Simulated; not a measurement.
# Calculated with an electronic-structure code: FeO, relaxation

The input file (plane waves):

```yaml
crystal:
  lattice:
    - [2.17810812, 2.17810812, 0.0]
    - [-2.17810812, 2.17810812, 0.0]
    - [0.0, 0.0, 4.35621624]
  atoms:
    - { symbol: Fe, position: [0.0, 0.0, 0.0], spin: 4.0 }
    - { symbol: Fe, position: [0.5, 0.5, 0.5], spin: 4.0 }
    - { symbol: O, position: [0.0, 0.0, 0.5] }
    - { symbol: O, position: [0.5, 0.5, 0.0] }
  symmetry: { detect: false, time_reversal: true }
kpoints:
  mp_grid: { grid: [7, 7, 5], shift: [0, 0, 0] }
magnetization:
  spin_polarized: true
scf:
  occupations: { method: fermi_dirac }
  lower_state_search: "off"
hamiltonian:
  pseudopotentials: { kind: paw }
  xc: pbesol
  hubbard:
    projectors: all-electron-ortho-atomic
    sites: [{ species: Fe, l: d, u_eff: 4.19 }]
basis:
  ecutwfc: 420
  fft_grid_basis: typed
relax:
  max_steps: 60
  cell: { p_target: 5.0 }
  f_tol: 0.03
output:
  forces: true
  stress: true
  eigenvalues: true
  bader: true
  populations: true
  elf: true
  write_potential: true
  volumetric_format: npy
  dos:
    e_range: [-12, 8]
    de: 0.05
    projected: { site_lists: { Fe: [Fe], O: [O] } }
  write_density: true
checkpoint:
  read: saved_state
```

Launch command:

```bash
dft run input.yaml --threads 2 --pin off --max-ram 4096MiB --backend cpu --events-out ev --progress --plain --runs-dir out
```

Origin of the cell: a known structure type with other elements, at an estimated volume, so it need not be a known compound.

The smearing width isn't typed, so it takes its default of 0.1 eV.

The saved state is a converged single point of the same cell, with its larger moments on Fe1 up, Fe2 up.

The program first moved the atoms by about 0.01 Å at random, to leave a saddle point that the symmetry would hold.

Steps («new basis» is an SCF on plane waves selected anew at the same cell):

| step | ΔH (meV/atom) | max force component (eV/Å) | P (GPa) | volume (Å³) | SCF iterations | step was |
| --- | --- | --- | --- | --- | --- | --- |
| 1 | 0.0 | 0.111 | -1.67 | 41.33 | 6 | accepted |
| 2 | -10.1 | 0.079 | 2.93 | 40.29 | 18 | accepted |
| 3 | -11.5 | 0.035 | 5.16 | 39.83 | 14 | accepted |
| 4 | -11.5 | 0.003 | 5.00 | 39.87 | 5 | accepted |
| 5 | -10.3 | 0.002 | 4.80 | 39.87 | 22 | new basis |
| 6 | -10.3 | 0.001 | 4.99 | 39.83 | 6 | accepted |
| 7 | -10.3 | 0.001 | 4.98 | 39.83 | 26 | new basis |

Step 1, with forces in eV/Å:

```xyz
4
Lattice="2.178 2.178 0.000 -2.178 2.178 0.000 0.000 0.000 4.356" Properties=species:S:1:pos:R:3:forces:R:3 pbc="T T T" step=1
Fe    0.001   -0.010   -0.002    0.006    0.111    0.044
Fe    0.002    2.187    2.182   -0.031   -0.024   -0.008
O    -0.004    0.008    2.182    0.035   -0.012   -0.007
O     0.001    2.185    0.007   -0.009   -0.075   -0.029
```

Step 2, with forces in eV/Å:

```xyz
4
Lattice="2.163 2.163 0.000 -2.155 2.155 -0.037 0.037 -0.037 4.322" Properties=species:S:1:pos:R:3:forces:R:3 pbc="T T T" step=2
Fe    0.001   -0.004    0.000    0.003    0.079    0.026
Fe    0.024    2.146    2.145   -0.024   -0.014    0.002
O     0.016   -0.013    2.166    0.027   -0.001   -0.016
O     0.004    2.166   -0.013   -0.006   -0.065   -0.012
```

Step 3, with forces in eV/Å:

```xyz
4
Lattice="2.159 2.159 0.000 -2.142 2.142 -0.046 0.046 -0.046 4.307" Properties=species:S:1:pos:R:3:forces:R:3 pbc="T T T" step=3
Fe    0.001    0.001    0.002    0.000    0.035    0.013
Fe    0.032    2.131    2.133   -0.012   -0.002    0.006
O     0.022   -0.019    2.158    0.012    0.000   -0.012
O     0.008    2.157   -0.019    0.000   -0.033   -0.008
```

Step 5, with forces in eV/Å:

```xyz
4
Lattice="2.159 2.159 0.000 -2.143 2.143 -0.045 0.045 -0.045 4.309" Properties=species:S:1:pos:R:3:forces:R:3 pbc="T T T" step=5
Fe    0.000    0.004    0.003   -0.001   -0.002    0.001
Fe    0.031    2.131    2.135    0.001    0.001    0.001
O     0.022   -0.019    2.158    0.000    0.001   -0.001
O     0.008    2.155   -0.019    0.000    0.001   -0.001
```

Step 7, with forces in eV/Å:

```xyz
4
Lattice="2.159 2.159 0.000 -2.141 2.141 -0.048 0.048 -0.048 4.309" Properties=species:S:1:pos:R:3:forces:R:3 pbc="T T T" step=7
Fe    0.000    0.003    0.003   -0.001    0.000    0.000
Fe    0.033    2.130    2.134    0.000    0.000    0.000
O     0.024   -0.020    2.158    0.000    0.000    0.000
O     0.009    2.153   -0.020    0.000    0.000   -0.001
```

| Quantity | Value |
| --- | --- |
| Enthalpy lowered by | 10.3 meV/atom |
| Volume change | -3.65 % |
| Final pressure | 4.98 GPa |
| Relaxation steps listed | 7 |
| Gap on the mesh | 0.99 eV |
| Site moments at the end (small spheres, which read low) | Fe1 +3.5, Fe2 +3.5 μB |
| Total moment | 8.00 μB |

Caveats: the displaced walk ended near the symmetry of the start; the magnetic state was chosen at the start cell and may not be the lowest after relaxing; the program displaced the start to leave a saddle point.

It ran for 9.8 min on 2 threads of Arm Neoverse N1 (shared host), peak memory 0.65 GiB, from a saved density.
